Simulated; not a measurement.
Level of theory: DFT PBE, scalar-relativistic, plane waves, PAW. Several structures of SbSeBr3 were relaxed, and the powder pattern of one of them was computed from 10° to 70° in 2θ (λ = 1.5406 Å; lines under 1 % are left out).

Cu Kα1 powder pattern (kinematic, no thermal factors).
```json
{"2θ (°)": "17.97", "relative intensity": "7"}
{"2θ (°)": "20.74", "relative intensity": "2"}
{"2θ (°)": "20.85", "relative intensity": "38"}
{"2θ (°)": "29.49", "relative intensity": "100"}
{"2θ (°)": "29.57", "relative intensity": "24"}
{"2θ (°)": "34.75", "relative intensity": "3"}
{"2θ (°)": "34.88", "relative intensity": "32"}
{"2θ (°)": "36.39", "relative intensity": "35"}
{"2θ (°)": "42.20", "relative intensity": "37"}
{"2θ (°)": "42.42", "relative intensity": "9"}
{"2θ (°)": "46.31", "relative intensity": "28"}
{"2θ (°)": "47.52", "relative intensity": "16"}
{"2θ (°)": "47.67", "relative intensity": "2"}
{"2θ (°)": "52.37", "relative intensity": "10"}
{"2θ (°)": "52.51", "relative intensity": "19"}
{"2θ (°)": "55.86", "relative intensity": "8"}
{"2θ (°)": "56.05", "relative intensity": "1"}
{"2θ (°)": "61.20", "relative intensity": "12"}
{"2θ (°)": "61.38", "relative intensity": "12"}
{"2θ (°)": "64.43", "relative intensity": "10"}
{"2θ (°)": "64.60", "relative intensity": "2"}
{"2θ (°)": "65.40", "relative intensity": "6"}
{"2θ (°)": "65.53", "relative intensity": "2"}
{"2θ (°)": "69.38", "relative intensity": "17"}
{"2θ (°)": "69.42", "relative intensity": "2"}
{"2θ (°)": "69.75", "relative intensity": "11"}
```

Question: Which structure gives it?
A.

```
Sb Se Br
1.0
     5.36280    0.00000    0.00000
     0.00000    5.36280    0.00000
     0.00000    0.00000    5.36280
Sb Se Br
1 1 3
Direct
  0.00000 0.00000 0.00000
  0.50000 0.50000 0.50000
  0.50000 0.00000 0.50000
  0.00000 0.50000 0.50000
  0.50000 0.50000 0.00000
```

B.

```
Sb Se Br
1.0
    -3.02633    3.02633    4.25785
     3.02633   -3.02633    4.25785
     3.02633    3.02633   -4.25785
Sb Se Br
1 1 3
Direct
  0.75000 0.25000 0.50000
  0.00000 0.00000 0.00000
  0.25000 0.75000 0.50000
  0.30466 0.30466 0.00000
  0.69534 0.69534 0.00000
```

C.

```
Sb Se Br
1.0
     5.12797    0.00000    0.00000
    -2.56398    4.44095    0.00000
     0.00000    0.00000    7.02364
Sb Se Br
1 1 3
Direct
  0.00000 0.00000 0.00000
  0.33333 0.66667 0.00000
  0.00000 0.00000 0.50000
  0.66667 0.33333 0.50000
  0.33333 0.66667 0.50000
```

Answer: B. Its strongest line, at 2θ = 29.49°, has d = λ/(2 sin θ) = 3.026 Å and is the (2 0 0) reflection of the conventional I-4m2 cell with a = 6.053 Å, c = 8.516 Å. The others have their strongest lines at 33.4° (A); 43.7° (C).

The cells needn't be stable.
